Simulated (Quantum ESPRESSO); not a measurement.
# stanene, 1 layer: a series in biaxial strain, part 6 of 8

Wanted: a table for stanene, 1 layer against biaxial strain, and what can be fitted to it.

Quantum ESPRESSO 7.5; plane-wave DFT, PBE, GBRV ultrasoft pseudopotentials.

So far. Step 10 (Ground state, -3 %): By band count these two levels touch or overlap: there is no gap, and they are no band edges. Step 11 (Self-consistent run, -3 %): By band count these two levels touch or overlap: there is no gap, and they are no band edges.

## 12. Relaxation with pw.x, 3 %

Level of this step: plane-wave DFT, PBE, GBRV ultrasoft pseudopotentials (Quantum ESPRESSO 7.5).

m7.relax.in reads:

```
&control
  prefix = 'm7.relax'
  outdir = './out'
  pseudo_dir = './pseudo'
  nstep = 40
  forc_conv_thr = 0.0003
  calculation = 'relax'
  tstress = .true.
/
&system
  ibrav = 0
  nat = 2
  ntyp = 1
  ecutwfc = 50
  ecutrho = 250
  occupations = 'smearing'
  smearing = 'fd'
  degauss = 0.002
/
&electrons
  conv_thr = 1e-09
  mixing_beta = 0.4
  electron_maxstep = 120
  mixing_mode = 'plain'
/
&ions
/
ATOMIC_SPECIES
  Sn  118.7100  sn_pbe_v1.4.uspp.F.UPF
CELL_PARAMETERS angstrom
  4.73470150431000 0.00000000000000 0.00000000000000
  -2.36735075267000 4.10037178234000 0.00000000000000
  0.00000000000000 0.00000000000000 15.85000000000000
ATOMIC_POSITIONS crystal
  Sn  0.666666666700 0.333333333300 0.471501985900
  Sn  0.333333333300 0.666666666700 0.528498014100
K_POINTS automatic
  6 6 1 0 0 0
```

The run is started by

```
> OMP_NUM_THREADS=1 mpirun -n 4 pw.x -nk 2 -in m7.relax.in > m7.relax.out
```

What it wrote:

```text
[banner, memory and clock lines left out]
Program PWSCF v.7.5 starts
[...]
Message from routine setup:
[...]
number of electrons       =        28.00
     number of Kohn-Sham states=           18
     kinetic-energy cutoff     =      50.0000  Ry
     charge density cutoff     =     250.0000  Ry
[...]
number of k points=     7  Fermi-Dirac smearing, width (Ry)=  0.0020
[...]
Dense  grid:   138703 G-vectors     FFT dimensions: (  45,  45, 160)
[...]
negative rho (up, down):  3.508E-04 0.000E+00
     Starting wfcs are   18 randomized atomic wfcs
[...]
negative rho (up, down):  2.622E-04 0.000E+00
[...]
estimated scf accuracy    <       2.23906306 Ry
[...]
negative rho (up, down):  2.668E-04 0.000E+00
[...]
estimated scf accuracy    <       0.19102152 Ry
[...]
negative rho (up, down):  3.446E-04 0.000E+00
[...]
estimated scf accuracy    <       0.01654625 Ry
[...]
negative rho (up, down):  3.669E-04 0.000E+00
[...]
estimated scf accuracy    <       0.00666230 Ry
[...]
negative rho (up, down):  3.919E-04 0.000E+00
[...]
estimated scf accuracy    <       0.00013789 Ry
[...]
negative rho (up, down):  4.041E-04 0.000E+00
[...]
estimated scf accuracy    <       0.00044638 Ry
[...]
negative rho (up, down):  4.132E-04 0.000E+00
[...]
estimated scf accuracy    <       0.00001720 Ry
[...]
negative rho (up, down):  4.163E-04 0.000E+00
[...]
estimated scf accuracy    <       0.00000111 Ry
[...]
negative rho (up, down):  4.179E-04 0.000E+00
[...]
estimated scf accuracy    <       0.00000006 Ry
[...]
negative rho (up, down):  4.188E-04 0.000E+00
[...]
estimated scf accuracy    <       0.00000003 Ry
[...]
negative rho (up, down):  4.199E-04 0.000E+00
[...]
the Fermi energy is    -1.6345 ev
!    total energy              =    -318.42187936 Ry
     estimated scf accuracy    <          1.4E-10 Ry
     smearing contrib. (-TS)   =      -0.00031075 Ry
     internal energy E=F+TS    =    -318.42156861 Ry
[...]
one-electron contribution =    -658.12662435 Ry
     hartree contribution      =     337.01858709 Ry
     xc contribution           =     -85.82763908 Ry
     ewald contribution        =      88.51410773 Ry
     convergence has been achieved in  11 iterations
     negative rho (up, down):  4.199E-04 0.000E+00
[...]
Total force =     0.012137     Total SCF correction =     0.000033
[...]
negative rho (up, down):  4.199E-04 0.000E+00
[...]
negative rho (up, down):  4.195E-04 0.000E+00
[...]
negative rho (up, down):  4.194E-04 0.000E+00
[...]
estimated scf accuracy    <       0.00000105 Ry
[...]
negative rho (up, down):  4.196E-04 0.000E+00
[...]
estimated scf accuracy    <       0.00000024 Ry
[...]
negative rho (up, down):  4.196E-04 0.000E+00
[...]
estimated scf accuracy    <          9.9E-09 Ry
[...]
negative rho (up, down):  4.196E-04 0.000E+00
[...]
estimated scf accuracy    <          2.2E-09 Ry
[...]
negative rho (up, down):  4.195E-04 0.000E+00
[...]
the Fermi energy is    -1.6311 ev
!    total energy              =    -318.42201715 Ry
     estimated scf accuracy    <          4.6E-10 Ry
     smearing contrib. (-TS)   =      -0.00030970 Ry
     internal energy E=F+TS    =    -318.42170745 Ry
[...]
one-electron contribution =    -658.63365490 Ry
     hartree contribution      =     337.26439894 Ry
     xc contribution           =     -85.82914025 Ry
     ewald contribution        =      88.77668875 Ry
     convergence has been achieved in   5 iterations
     negative rho (up, down):  4.195E-04 0.000E+00
[...]
Total force =     0.010676     Total SCF correction =     0.000119
[...]
negative rho (up, down):  4.195E-04 0.000E+00
[...]
WARNING: bfgs curvature condition failed, Theta= 0.910
[...]
negative rho (up, down):  4.191E-04 0.000E+00
[...]
negative rho (up, down):  4.191E-04 0.000E+00
[...]
estimated scf accuracy    <       0.00000124 Ry
[...]
negative rho (up, down):  4.194E-04 0.000E+00
[...]
estimated scf accuracy    <       0.00000029 Ry
[...]
negative rho (up, down):  4.194E-04 0.000E+00
[...]
estimated scf accuracy    <       0.00000001 Ry
[...]
negative rho (up, down):  4.193E-04 0.000E+00
[...]
estimated scf accuracy    <          3.9E-09 Ry
[...]
negative rho (up, down):  4.193E-04 0.000E+00
[...]
estimated scf accuracy    <          8.7E-10 Ry
[...]
negative rho (up, down):  4.193E-04 0.000E+00
[...]
estimated scf accuracy    <          3.1E-10 Ry
[...]
negative rho (up, down):  4.193E-04 0.000E+00
[...]
estimated scf accuracy    <          2.4E-11 Ry
[...]
negative rho (up, down):  4.193E-04 0.000E+00
[...]
the Fermi energy is    -1.6273 ev
!    total energy              =    -318.42214683 Ry
     estimated scf accuracy    <          7.0E-12 Ry
     smearing contrib. (-TS)   =      -0.00030952 Ry
     internal energy E=F+TS    =    -318.42183731 Ry
[...]
one-electron contribution =    -659.18686028 Ry
     hartree contribution      =     337.53257732 Ry
     xc contribution           =     -85.83078428 Ry
     ewald contribution        =      89.06322993 Ry
     convergence has been achieved in   8 iterations
     negative rho (up, down):  4.193E-04 0.000E+00
[...]
Total force =     0.008884     Total SCF correction =     0.000023
[...]
negative rho (up, down):  4.193E-04 0.000E+00
[...]
negative rho (up, down):  4.180E-04 0.000E+00
[...]
negative rho (up, down):  4.181E-04 0.000E+00
[...]
estimated scf accuracy    <       0.00000276 Ry
[...]
negative rho (up, down):  4.187E-04 0.000E+00
[...]
estimated scf accuracy    <       0.00000063 Ry
[...]
negative rho (up, down):  4.188E-04 0.000E+00
[...]
estimated scf accuracy    <       0.00000003 Ry
[...]
negative rho (up, down):  4.188E-04 0.000E+00
[...]
estimated scf accuracy    <          7.1E-09 Ry
[...]
negative rho (up, down):  4.189E-04 0.000E+00
[...]
estimated scf accuracy    <          1.5E-09 Ry
[...]
negative rho (up, down):  4.189E-04 0.000E+00
[...]
estimated scf accuracy    <          6.5E-10 Ry
[...]
negative rho (up, down):  4.189E-04 0.000E+00
[...]
estimated scf accuracy    <          3.5E-11 Ry
[...]
negative rho (up, down):  4.189E-04 0.000E+00
[...]
estimated scf accuracy    <          2.6E-11 Ry
[...]
negative rho (up, down):  4.189E-04 0.000E+00
[...]
estimated scf accuracy    <          1.8E-11 Ry
[...]
smearing contrib. (-TS)   =      -0.00033350 Ry
     internal energy E=F+TS    =    -318.42224129 Ry
[...]
one-electron contribution =    -663.85191407 Ry
     hartree contribution      =     339.81259606 Ry
     xc contribution           =     -85.84527590 Ry
     ewald contribution        =      91.46235262 Ry
     convergence has been achieved in   7 iterations
     negative rho (up, down):  4.184E-04 0.000E+00
[...]
Total force =     0.001974     Total SCF correction =     0.000007
[...]
negative rho (up, down):  4.184E-04 0.000E+00
[...]
negative rho (up, down):  4.191E-04 0.000E+00
[...]
negative rho (up, down):  4.191E-04 0.000E+00
[...]
estimated scf accuracy    <       0.00000026 Ry
[...]
negative rho (up, down):  4.191E-04 0.000E+00
[...]
estimated scf accuracy    <       0.00000004 Ry
[...]
negative rho (up, down):  4.191E-04 0.000E+00
[...]
estimated scf accuracy    <          5.0E-09 Ry
[...]
negative rho (up, down):  4.191E-04 0.000E+00
[...]
estimated scf accuracy    <          8.5E-10 Ry
[...]
negative rho (up, down):  4.191E-04 0.000E+00
[...]
estimated scf accuracy    <          6.8E-11 Ry
[...]
negative rho (up, down):  4.191E-04 0.000E+00
[...]
estimated scf accuracy    <          8.0E-11 Ry
[...]
negative rho (up, down):  4.191E-04 0.000E+00
[...]
the Fermi energy is    -1.6089 ev
!    total energy              =    -318.42258440 Ry
     estimated scf accuracy    <          3.4E-12 Ry
     smearing contrib. (-TS)   =      -0.00032124 Ry
     internal energy E=F+TS    =    -318.42226316 Ry
[...]
one-electron contribution =    -664.04391945 Ry
     hartree contribution      =     339.90689132 Ry
     xc contribution           =     -85.84589700 Ry
     ewald contribution        =      91.56066197 Ry
     convergence has been achieved in   7 iterations
     negative rho (up, down):  4.191E-04 0.000E+00
[...]
Total force =     0.001875     Total SCF correction =     0.000009
[...]
negative rho (up, down):  4.191E-04 0.000E+00
[...]
negative rho (up, down):  4.201E-04 0.000E+00
[...]
negative rho (up, down):  4.202E-04 0.000E+00
[...]
estimated scf accuracy    <       0.00000034 Ry
[...]
negative rho (up, down):  4.204E-04 0.000E+00
[...]
estimated scf accuracy    <       0.00000007 Ry
[...]
negative rho (up, down):  4.204E-04 0.000E+00
[...]
estimated scf accuracy    <          6.8E-09 Ry
[...]
negative rho (up, down):  4.204E-04 0.000E+00
[...]
estimated scf accuracy    <          9.3E-10 Ry
[...]
negative rho (up, down):  4.204E-04 0.000E+00
[...]
estimated scf accuracy    <          1.2E-10 Ry
[...]
negative rho (up, down):  4.203E-04 0.000E+00
[...]
estimated scf accuracy    <          6.6E-11 Ry
[...]
negative rho (up, down):  4.203E-04 0.000E+00
[...]
the Fermi energy is    -1.6082 ev
!    total energy              =    -318.42259750 Ry
     estimated scf accuracy    <          3.3E-12 Ry
     smearing contrib. (-TS)   =      -0.00030305 Ry
     internal energy E=F+TS    =    -318.42229445 Ry
[...]
one-electron contribution =    -664.32976984 Ry
     hartree contribution      =     340.04685008 Ry
     xc contribution           =     -85.84680854 Ry
     ewald contribution        =      91.70743385 Ry
     convergence has been achieved in   7 iterations
     negative rho (up, down):  4.203E-04 0.000E+00
[...]
Total force =     0.001605     Total SCF correction =     0.000009
[...]
negative rho (up, down):  4.203E-04 0.000E+00
[...]
negative rho (up, down):  4.217E-04 0.000E+00
[...]
negative rho (up, down):  4.218E-04 0.000E+00
[...]
estimated scf accuracy    <       0.00000042 Ry
[...]
negative rho (up, down):  4.222E-04 0.000E+00
[...]
estimated scf accuracy    <       0.00000011 Ry
[...]
negative rho (up, down):  4.223E-04 0.000E+00
[...]
estimated scf accuracy    <          4.5E-09 Ry
[...]
negative rho (up, down):  4.222E-04 0.000E+00
[...]
estimated scf accuracy    <          1.2E-09 Ry
[...]
negative rho (up, down):  4.222E-04 0.000E+00
[...]
estimated scf accuracy    <          2.1E-10 Ry
[...]
negative rho (up, down):  4.222E-04 0.000E+00
[...]
estimated scf accuracy    <          1.1E-10 Ry
[...]
negative rho (up, down):  4.222E-04 0.000E+00
[...]
the Fermi energy is    -1.6063 ev
!    total energy              =    -318.42261190 Ry
     estimated scf accuracy    <          4.5E-12 Ry
     smearing contrib. (-TS)   =      -0.00028013 Ry
     internal energy E=F+TS    =    -318.42233177 Ry
[...]
one-electron contribution =    -664.75359566 Ry
     hartree contribution      =     340.25335721 Ry
     xc contribution           =     -85.84811996 Ry
     ewald contribution        =      91.92602663 Ry
     convergence has been achieved in   7 iterations
     negative rho (up, down):  4.222E-04 0.000E+00
[...]
Total force =     0.000927     Total SCF correction =     0.000012
[...]
negative rho (up, down):  4.222E-04 0.000E+00
[...]
negative rho (up, down):  4.237E-04 0.000E+00
[...]
negative rho (up, down):  4.240E-04 0.000E+00
[...]
estimated scf accuracy    <       0.00000095 Ry
[...]
negative rho (up, down):  4.247E-04 0.000E+00
[...]
estimated scf accuracy    <       0.00000025 Ry
[...]
negative rho (up, down):  4.248E-04 0.000E+00
[...]
estimated scf accuracy    <       0.00000001 Ry
[...]
negative rho (up, down):  4.248E-04 0.000E+00
[...]
estimated scf accuracy    <          3.1E-09 Ry
[...]
negative rho (up, down):  4.249E-04 0.000E+00
[...]
estimated scf accuracy    <          5.3E-10 Ry
[...]
negative rho (up, down):  4.249E-04 0.000E+00
[...]
estimated scf accuracy    <          1.7E-10 Ry
[...]
negative rho (up, down):  4.249E-04 0.000E+00
[...]
the Fermi energy is    -1.6027 ev
!    total energy              =    -318.42261619 Ry
     estimated scf accuracy    <          7.7E-12 Ry
     smearing contrib. (-TS)   =      -0.00026150 Ry
     internal energy E=F+TS    =    -318.42235470 Ry
[...]
one-electron contribution =    -665.32434376 Ry
     hartree contribution      =     340.52991347 Ry
     xc contribution           =     -85.84982506 Ry
     ewald contribution        =      92.22190067 Ry
     convergence has been achieved in   7 iterations
     negative rho (up, down):  4.249E-04 0.000E+00
[...]
Total force =     0.000426     Total SCF correction =     0.000012
[...]
negative rho (up, down):  4.249E-04 0.000E+00
[...]
negative rho (up, down):  4.240E-04 0.000E+00
[...]
negative rho (up, down):  4.240E-04 0.000E+00
[...]
estimated scf accuracy    <       0.00000011 Ry
[...]
negative rho (up, down):  4.239E-04 0.000E+00
[...]
estimated scf accuracy    <       0.00000003 Ry
[...]
negative rho (up, down):  4.239E-04 0.000E+00
[...]
estimated scf accuracy    <          1.4E-09 Ry
[...]
negative rho (up, down):  4.239E-04 0.000E+00
[...]
estimated scf accuracy    <          1.1E-10 Ry
[...]
negative rho (up, down):  4.239E-04 0.000E+00
[...]
estimated scf accuracy    <          1.7E-11 Ry
[...]
negative rho (up, down):  4.240E-04 0.000E+00
[...]
the Fermi energy is    -1.6039 ev
!    total energy              =    -318.42261710 Ry
     estimated scf accuracy    <          2.3E-12 Ry
     smearing contrib. (-TS)   =      -0.00026587 Ry
     internal energy E=F+TS    =    -318.42235124 Ry
[...]
one-electron contribution =    -665.14556708 Ry
     hartree contribution      =     340.44342943 Ry
     xc contribution           =     -85.84929604 Ry
     ewald contribution        =      92.12908245 Ry
     convergence has been achieved in   6 iterations
     negative rho (up, down):  4.240E-04 0.000E+00
[...]
Total force =     0.000047     Total SCF correction =     0.000011
[...]
negative rho (up, down):  4.240E-04 0.000E+00
[...]
```

The job ended after 3.4 min (4 MPI ranks of Arm Neoverse V1, shared host; peak memory 0.74 GiB; 14 min of CPU time).

The steps of the relaxation:

| step | energy less that of the first step (eV) | largest force (eV/Å) |
| --- | --- | --- |
| 1 | 0.0000 | 0.2207 |
| 2 | -0.0019 | 0.1941 |
| 3 | -0.0036 | 0.1615 |
| 4 | -0.0057 | 0.1157 |
| 5 | -0.0076 | 0.0559 |
| 6 | -0.0085 | 0.0327 |
| 7 | -0.0093 | 0.0367 |
| 8 | -0.0093 | 0.0366 |
| 9 | -0.0094 | 0.0365 |
| 10 | -0.0095 | 0.0359 |
| 11 | -0.0096 | 0.0341 |
| 12 | -0.0098 | 0.0292 |
| 13 | -0.0100 | 0.0169 |
| 14 | -0.0100 | 0.0077 |
| 15 | -0.0100 | 0.0008 |

The atoms that moved most (Å):

| atom | dx | dy | dz | length |
| --- | --- | --- | --- | --- |
| Sn1 | 0.000 | 0.000 | 0.066 | 0.066 |
| Sn2 | 0.000 | 0.000 | -0.066 | 0.066 |

The relaxed structure:

```
Sn
1.0
     4.73470    0.00000    0.00000
    -2.36735    4.10037    0.00000
     0.00000    0.00000   15.85000
Sn
2
Direct
  0.66667 0.33333 0.47567
  0.33333 0.66667 0.52433
```

The relaxation lowers the energy by 5 meV an atom.

Read from the output:

- free energy: -4332.3604 eV
- energy at zero smearing: -4332.3586 eV
- Fermi energy: -1.604 eV

## 13. Self-consistent run, 3 %

m7.scf.in reads:

```
&control
  prefix = 'm7.scf'
  outdir = './out'
  pseudo_dir = './pseudo'
  calculation = 'scf'
  tprnfor = .true.
/
&system
  ibrav = 0
  nat = 2
  ntyp = 1
  ecutwfc = 40
  ecutrho = 200
  occupations = 'smearing'
  smearing = 'fd'
  degauss = 0.002
  nbnd = 18
/
&electrons
  conv_thr = 1e-09
  mixing_beta = 0.4
  electron_maxstep = 120
  mixing_mode = 'plain'
/
ATOMIC_SPECIES
  Sn  118.7100  sn_pbe_v1.4.uspp.F.UPF
CELL_PARAMETERS angstrom
  4.73470150431000 0.00000000000000 0.00000000000000
  -2.36735075267000 4.10037178234000 0.00000000000000
  0.00000000000000 0.00000000000000 15.85000000000000
ATOMIC_POSITIONS crystal
  Sn  0.666666666700 0.333333333300 0.475668031200
  Sn  0.333333333300 0.666666666700 0.524331968800
K_POINTS automatic
  6 6 1 0 0 0
```

The run is started by

```
> OMP_NUM_THREADS=1 mpirun -n 4 pw.x -nk 2 -in m7.scf.in > m7.scf.out
```

What it wrote:

```text
[banner, memory and clock lines left out]
Program PWSCF v.7.5 starts
[...]
Message from routine setup:
[...]
number of electrons       =        28.00
     number of Kohn-Sham states=           18
     kinetic-energy cutoff     =      40.0000  Ry
     charge density cutoff     =     200.0000  Ry
[...]
number of k points=     7  Fermi-Dirac smearing, width (Ry)=  0.0020
[...]
Dense  grid:    99033 G-vectors     FFT dimensions: (  45,  45, 135)
[...]
negative rho (up, down):  3.820E-04 0.000E+00
     Starting wfcs are   18 randomized atomic wfcs
[...]
negative rho (up, down):  9.519E-05 0.000E+00
[...]
estimated scf accuracy    <       2.26792619 Ry
[...]
negative rho (up, down):  2.836E-05 0.000E+00
[...]
estimated scf accuracy    <       0.18343140 Ry
[...]
negative rho (up, down):  4.038E-05 0.000E+00
[...]
estimated scf accuracy    <       0.01614397 Ry
[...]
negative rho (up, down):  4.002E-05 0.000E+00
[...]
estimated scf accuracy    <       0.00639116 Ry
[...]
negative rho (up, down):  3.734E-05 0.000E+00
[...]
estimated scf accuracy    <       0.00027697 Ry
[...]
negative rho (up, down):  4.062E-05 0.000E+00
[...]
estimated scf accuracy    <       0.00017176 Ry
[...]
negative rho (up, down):  4.449E-05 0.000E+00
[...]
estimated scf accuracy    <       0.00000281 Ry
[...]
negative rho (up, down):  4.665E-05 0.000E+00
[...]
estimated scf accuracy    <       0.00000047 Ry
[...]
negative rho (up, down):  4.844E-05 0.000E+00
[...]
estimated scf accuracy    <       0.00000024 Ry
[...]
negative rho (up, down):  4.937E-05 0.000E+00
[...]
estimated scf accuracy    <       0.00000002 Ry
[...]
negative rho (up, down):  5.103E-05 0.000E+00
[...]
the Fermi energy is    -1.6040 ev
!    total energy              =    -318.41013641 Ry
     estimated scf accuracy    <          3.2E-10 Ry
     smearing contrib. (-TS)   =      -0.00026593 Ry
     internal energy E=F+TS    =    -318.40987048 Ry
[...]
one-electron contribution =    -665.13721604 Ry
     hartree contribution      =     340.45013615 Ry
     xc contribution           =     -85.85187307 Ry
     ewald contribution        =      92.12908247 Ry
     convergence has been achieved in  11 iterations
     negative rho (up, down):  5.103E-05 0.000E+00
[...]
Total force =     0.000028     Total SCF correction =     0.000065
[...]
```

The job ended after 11 s (4 MPI ranks; peak memory 0.41 GiB).

This step gave:

| Item | Value |
| --- | --- |
| free energy | -4332.1906 eV |
| energy at zero smearing | -4332.1888 eV |
| valence top, on the run's zero | -1.575 eV |
| conduction bottom, on the run's zero | -1.704 eV |

By band count these two levels touch or overlap: there is no gap, and they are no band edges.

(Part 6 of 8 ends here.)

[Logs are printed without paths, hosts, clocks, repeated set-up lines and the standing remarks that a program may print on its own settings, such as how far it seeks lower states.]

[Hosts, paths, dates, database ids (printed as entryN), source tags and the programs' standing remarks are cut or masked in the printed files.]

[Maps of the electrostatic potential energy from the unnamed code leave out the sawtooth potential of an applied field or a dipole correction, so their vacuum need not be flat; planar profiles and work functions include it.]
